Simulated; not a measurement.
HgS (zincblende): a single-point calculation (HSE06). The cell was relaxed with r2SCAN and then strained (biaxial -1.62 % in x and y, z held), with the atoms relaxed again with r2SCAN; k points keep the names of the unstrained zone.

The input:
```yaml
crystal:
  lattice:
    - [0.0, 2.9171502849, 2.965186303]
    - [2.9171502849, 0.0, 2.965186303]
    - [2.9171502849, 2.9171502849, 0.0]
  atoms:
    - { symbol: Hg, position: [0.0, 0.0, 0.0] }
    - { symbol: S, position: [0.25, 0.25, 0.25] }
kpoints:
  mp_grid: { grid: [6, 6, 6] }
  band_path:
    path:
      - [0.0, 0.0, 0.0]
      - [-0.5, -0.5, 0.0]
      - [-0.375, -0.375, 0.25]
      - [-0.375, 0.0, 0.375]
      - [0.0, 0.0, 0.5]
      - [-0.5, -0.25, 0.25]
      - [-0.013672, -0.013672, 0.0]
    npoints: 1
hamiltonian:
  xc: hse06
scf:
  occupations: { method: fermi_dirac, width: 0.02 }
  n_extra_bands: 4
output:
  forces: true
  stress: true
  eigenvalues: true
  write_density: true
  write_potential: true
  elf: true
  volumetric_format: npy
```

Command: `dft run input.yaml --threads 4 --pin off --max-ram 3686MiB --backend cpu --events-out ev --progress --plain --runs-dir out`.

The output, standing remarks left out:
```
scf.n_extra_bands = 4 over 13 filled bands (N_el = 26.0): the run solves 17 bands
Pseudopotential: Hg, paw, valence charge 20, recommended cutoff 420 eV (normal)
Pseudopotential: S, paw, valence charge 6, recommended cutoff 420 eV (normal)
Functional definition: HSE06
  parameter a = 0.25
  parameter omega = 0.11/bohr
  exchange = pbe_x - a*pbe_x_sr(omega) + a*exact_x_sr(omega)
  correlation = pbe_c
Crystal: 2 atoms, lattice volume = 50.466 Å³
Basis set: ecut = 420 eV, 949 PW (Γ)
Symmetry: 8 space group operations
Space group: I-4m2 (ITA 119)
k-points: 30 of 216 (time reversal used)
Exchange kernel: α = 0.2500, screened, ω = 0.2079 Å⁻¹, Wigner–Seitz truncation, v(0) = 1046.7597 eV·Å³, q-mesh 6×6×6
preconditioner: auto → none  [insulator: Δε(μ)=0.290 eV  σ=0.020 eV  ℏωp=22.2 eV]
hybrid outer 1: dexx = +1.177e-2 eV, tail = 2.93e-5 eV
hybrid outer 2: dexx = +2.910e-7 eV, tail = 3.05e-8 eV, Δε = 1.73e-3 eV
hybrid SCF converged: 2 outer / 9 inner (+6 warm-up)
Free energy (F): -14719.678308 eV
Fermi energy:    7.863631 eV
--- Forces (eV/Å), atoms counted from 1 ---
  atom   1  Hg      0.00000      0.00000      0.00000
  atom   2  S       0.00000      0.00000      0.00000
--- Stress (GPa, compression-positive) ---
        1.931509       0.000000       0.000000
        0.000000       1.931509       0.000000
        0.000000       0.000000       1.635293
  P = ⅓ Tr σ = 1.8328 GPa (18.328 kbar)
--- Band table (eV; the first three rows and the last of 30) ---
  k-point 0: bands = […, -0.3953, 0.5061, 0.5240, 7.6014, 7.6573, 7.6573, 8.0554, 14.6974, 14.7058, 14.7058]
  k-point 1: bands = […, -0.3115, 0.5059, 0.5192, 5.6871, 7.3409, 7.3829, 9.4955, 14.1651, 15.0515, 15.0808]
  k-point 2: bands = […, 0.1320, 0.5428, 0.5431, 3.3910, 6.8136, 6.8676, 10.1479, 14.7639, 15.4109, 15.5010]
  k-point 29: bands = […, 0.2372, 0.6676, 0.9634, 2.3486, 5.1811, 5.1811, 11.9498, 11.9742, 17.2017, 19.2938]
```

The rows of the band table are 0: (0, 0, 0) = Γ, 1: (0, 0, 1/6), 2: (0, 0, 1/3), 29: (-1/2, -1/2, 0) = X.

The file bands.tsv (bands near the Fermi energy, numbered from 0, rounded):
```tsv
# k_distance	band_8	band_9	band_10	band_11	band_12	band_13	band_14	band_15	band_16
# fermi_ev = 7.863623
# [0, 0, 0] at k_distance = 0.000000
# [-0.5, -0.5, 0] at k_distance = 1.059493
# [-0.375, -0.375, 0.25] at k_distance = 1.440248
# [-0.375, 0, 0.375] at k_distance = 2.097967
# [0, 0, 0.5] at k_distance = 2.755686
# [-0.5, -0.25, 0.25] at k_distance = 3.511054
# [-0.013672, -0.013672, 0] at k_distance = 4.673777
# levels_relative_to = fermi_ev
0.000	-7.357	-7.340	-0.262	-0.206	-0.206	0.192	6.834	6.842	6.842
1.059	-7.196	-6.900	-5.515	-2.682	-2.682	4.086	4.111	9.338	11.430
1.440	-7.275	-6.655	-5.703	-3.317	-2.213	4.206	5.518	8.901	9.533
2.098	-7.274	-6.634	-5.643	-3.305	-2.271	4.106	5.457	8.975	9.494
2.756	-7.279	-6.909	-6.054	-1.306	-1.245	2.329	7.534	7.660	7.833
3.511	-7.405	-6.539	-5.717	-3.209	-2.752	4.786	6.037	7.690	8.657
4.674	-7.358	-7.339	-0.325	-0.212	-0.212	0.256	6.819	6.849	6.849
```
In order the rows are Γ, X, U, K, L, W, Γ–X (0.03).

Planar averages along the third cell vector, from rho_z.tsv and v_z.tsv (valence density with its augmentation; electrostatic potential energy of an electron, of which only differences have a meaning):

| z (Å) | ρ (e/Å³) | v_es (eV) |
| --- | --- | --- |
| 0.00 | 1.338 | 0.84 |
| 0.14 | 1.327 | 0.12 |
| 0.28 | 1.236 | -0.59 |
| 0.41 | 1.087 | -1.04 |
| 0.55 | 0.908 | -1.01 |
| 0.69 | 0.730 | -0.41 |
| 0.83 | 0.573 | 0.64 |
| 0.96 | 0.455 | 1.91 |
| 1.10 | 0.378 | 3.14 |
| 1.24 | 0.332 | 4.19 |
| 1.38 | 0.299 | 5.13 |
| 1.51 | 0.269 | 6.16 |
| 1.65 | 0.238 | 7.39 |
| 1.79 | 0.203 | 8.72 |
| 1.93 | 0.169 | 9.96 |
| 2.06 | 0.138 | 10.89 |
| 2.20 | 0.113 | 11.46 |
| 2.34 | 0.095 | 11.72 |
| 2.48 | 0.085 | 11.77 |
| 2.61 | 0.082 | 11.62 |
| 2.75 | 0.089 | 11.27 |
| 2.89 | 0.107 | 10.69 |
| 3.03 | 0.145 | 9.77 |
| 3.16 | 0.218 | 8.49 |
| 3.30 | 0.337 | 7.01 |
| 3.44 | 0.505 | 5.54 |
| 3.58 | 0.706 | 4.23 |
| 3.71 | 0.919 | 3.14 |
| 3.85 | 1.114 | 2.25 |
| 3.99 | 1.263 | 1.52 |

HSE06 gives a direct gap of 0.40 eV at Γ. Edges are sought over the mesh and the listed points. The mean pressure is +1.8 GPa (compression positive), so HSE06 would enlarge the cell's volume. (The program warns that its thresholds are loose for a hybrid's stress.)

(Simulation; spin polarisation is off.)

Spin-orbit coupling is left out; in compounds of Pb, Bi, Tl or Hg it can lower a gap by up to about 1 eV, split its edges or invert the bands.

The meshes of the hybrids are coarse, so their gaps aren't converged to the digits shown.

The HSE06 single point behind this (2 atoms in its input) took 31 s (wall time) on 4 threads (processor not recorded). The program was a development build.
